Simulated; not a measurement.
Elements on the sites of an ideal zinc blende lattice, at a guessed lattice constant:

```xyz
24
Lattice="-5.6003 -5.6003 0.0000 0.0000 5.6003 5.6003 -5.6003 5.6003 -5.6003" Properties=species:S:1:pos:R:3 pbc="T T T"
N    -9.8005    1.4001   -4.2002
N    -4.2002    4.2002   -1.4001
N    -4.2002    1.4001    1.4001
N    -1.4001    4.2002    1.4001
N    -9.8005    4.2003   -1.4001
N    -7.0004    4.2002    1.4001
Al   -2.8001   -2.8001    0.0000
Al    0.0000    0.0000    0.0000
Al   -5.6003   -0.0001    0.0000
Al   -2.8001    2.8001    0.0000
Al   -8.4004    2.8002    0.0000
Al   -5.6003    5.6004    0.0000
Tl   -8.4004    0.0001   -2.8001
Tl   -5.6003    2.8002   -2.8001
Tl   -2.8001    0.0000    2.8001
Tl    0.0000    2.8001    2.8001
Tl   -5.6003    2.8001    2.8001
Tl   -2.8001    5.6002    2.8001
Bi   -7.0004    4.2003   -4.2002
Bi   -7.0004    1.4000   -1.4001
Bi   -7.0004    7.0004   -1.4001
Bi   -4.2002    7.0003    1.4001
Bi   -4.2002   -1.4001   -1.4001
Bi   -1.4001    1.4001   -1.4001
```

Cell and atoms were relaxed without symmetry on coarser meshes and computed once more. All numbers below come from an electronic-structure code, DFT PBE, scalar-relativistic, plane waves, PAW.

Settings: cutoff 420 eV, Γ-centred mesh 5×6×3 on the computed 24-atom cell, Gaussian smearing of 0.10 eV; no spin polarisation.

The relaxation ran on 2×2×2 (shifted) and then 4×3×2 k points with a smearing of 0.1 eV, from sites shaken by 0.02 Å.

Problem. What does the relaxation give?

Solution. A volume of 25.65 Å³/atom and no gap on the mesh. It lies 0.01 eV/atom above the elements' standard states (static lattices, no corrections for gases). The atoms leave their sites by 1.04 Å (root mean square) and 1.75 Å at most, and the cell stretches by up to 22.4 % at fixed volume, so the lattice hasn't survived.

```
N Al Tl Bi
1.0
    -4.89781   -4.49930   -0.11105
    -0.42825    5.02820    6.80144
    -6.77339    6.29288   -7.61261
N Al Tl Bi
6 6 6 6
Direct
  0.72365 0.04684 0.87732
  0.19568 0.42944 0.52868
  0.53648 0.48062 0.32408
  0.03970 0.47273 0.30546
  0.90540 0.74105 0.82951
  0.62226 0.73483 0.62645
  0.46970 0.96143 0.95497
  0.92061 0.95251 0.89515
  0.74219 0.38550 0.31653
  0.24824 0.41680 0.37101
  0.83550 0.68387 0.67907
  0.32729 0.63919 0.62141
  0.66855 0.03695 0.68547
  0.26439 0.28535 0.69773
  0.58937 0.60183 0.13665
  0.87170 0.34927 0.01531
  0.70522 0.80005 0.42590
  0.19266 0.76546 0.30148
  0.26372 0.19847 0.01854
  0.83610 0.35495 0.55243
  0.16200 0.64308 0.85632
  0.21126 0.90709 0.56022
  0.59249 0.03356 0.19130
  0.05086 0.05698 0.23705
```

Spin-orbit coupling is left out, which matters for the bands of heavy elements.

Cost: 2 runs of about 63 core-minutes in all (earlier runs that led there not counted), on Arm Neoverse V1 (shared hosts).